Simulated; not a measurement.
Cu2O3: the change of pressure and energy above lowest point with volume per atom

Equation of state of a cubic crystal from periodic Kohn-Sham density functional theory without spin; pressure corrected for the finite basis. The results are calculated, by a development build.

Cell of the first row (space group Pn-3m, No. 224):
```
cell vectors (Å)
   4.6038     0.0000     0.0000
   0.0000     4.6038     0.0000
   0.0000     0.0000     4.6038
atoms (fractions of the cell vectors)
Cu  0.25000  0.25000  0.25000
Cu  0.75000  0.75000  0.25000
Cu  0.75000  0.25000  0.75000
Cu  0.25000  0.75000  0.75000
O   0.50000  0.00000  0.00000
O   0.00000  0.50000  0.00000
O   0.00000  0.00000  0.50000
O   0.50000  0.50000  0.00000
O   0.50000  0.00000  0.50000
O   0.00000  0.50000  0.50000
```

Settings of every row: formula Cu2O3; structure type cubic X2O3; functional PBE; spin treatment none; k mesh 23x23x23; occupation method fermi-dirac; occupation width 0.061225619 eV; wave cutoff 420 eV; datasets soft-1 PAW; density cutoff ratio 4.

Limits: a cubic model structure, not a phase known at ambient conditions; no spin polarisation, a magnetic state may lie lower.

```
row  volume per atom (Å³)  pressure (GPa)  energy above lowest point (meV/atom)
  1                 9.758               ?                                     ?
  2                 9.965            7.36                                  9.27
  3                10.173           3.509                                  2.28
  4                 10.38           0.075                                     0
  5                10.588          -2.987                                  1.93
  6                10.796          -5.716                                   7.6
  7                11.003          -8.146                                 16.61
```

Question: what pressure and energy above lowest point should row 1 give?

Worked fit of pressure. Take u = (V_r/V)^(2/3) − 1 with V_r = 10.484 Å³ an atom, which is twice the finite (Eulerian) strain; such expansions in the strain, on which the Birch-Murnaghan equation of state is built, carry the rest volume and the bulk modulus. The shown rows have u = 0.03443, 0.02028, 0.00667, -0.00656, -0.01936, -0.0317. Least squares give pressure = −1.4979 + 232.36 × u + 720.79 × u² GPa; a straight line predicts inner rows, each left out in turn, worse (root mean square 0.3 against 0.011 GPa). The rows lie off it by 0.003, -0.002, -0.009, 0.004, 0.010, -0.007 (root mean square 0.0066 GPa). The pressure vanishes at u = 0.0063, or V = 10.39 Å³ an atom, and there the bulk modulus at fixed shape and fractions is B = −V dP/dV = (2/3)(1 + u) dP/du = 162 GPa. The withheld row has u = 0.049, so the fit gives −1.4979 + 232.36 × (0.049) + 720.79 × (0.049)² = 11.618 GPa.

The calculation gave 11.675 GPa. The fit lies 0.057 GPa (0.29 % of the column's range) below it; its largest miss of a shown row is 0.010 GPa. This row lies beyond the range of the fit.

Worked fit of energy above lowest point. Take u = (V_r/V)^(2/3) − 1 with V_r = 10.484 Å³ an atom, which is twice the finite (Eulerian) strain; such expansions in the strain, on which the Birch-Murnaghan equation of state is built, carry the rest volume and the bulk modulus. The shown rows have u = 0.03443, 0.02028, 0.00667, -0.00656, -0.01936, -0.0317. Least squares give energy above lowest point = 0.465 − 146.39 × u + 11557.9 × u² + 3514 × u³ meV/atom; a parabola predicts inner rows, each left out in turn, worse (root mean square 0.043 against 0.011 meV/atom). The rows lie off it by 0.00, 0.00, 0.00, 0.01, -0.01, 0.00. Its lowest point lies at u = 0.0063, or V = 10.39 Å³ an atom, and the curvature there gives the bulk modulus at fixed shape and fractions, B = (4/9)(1 + u)² E″(u)/V = 161 GPa. The withheld row has u = 0.049, so the fit gives 0.465 − 146.39 × (0.049) + 11557.9 × (0.049)² + 3514 × (0.049)³ = 21.46 meV/atom.

The calculation gave 21.56 meV/atom. The fit lies 0.10 meV/atom (0.46 % of the column's range) below it; its largest miss of a shown row is 0.01 meV/atom. This row lies beyond the range of the fit.
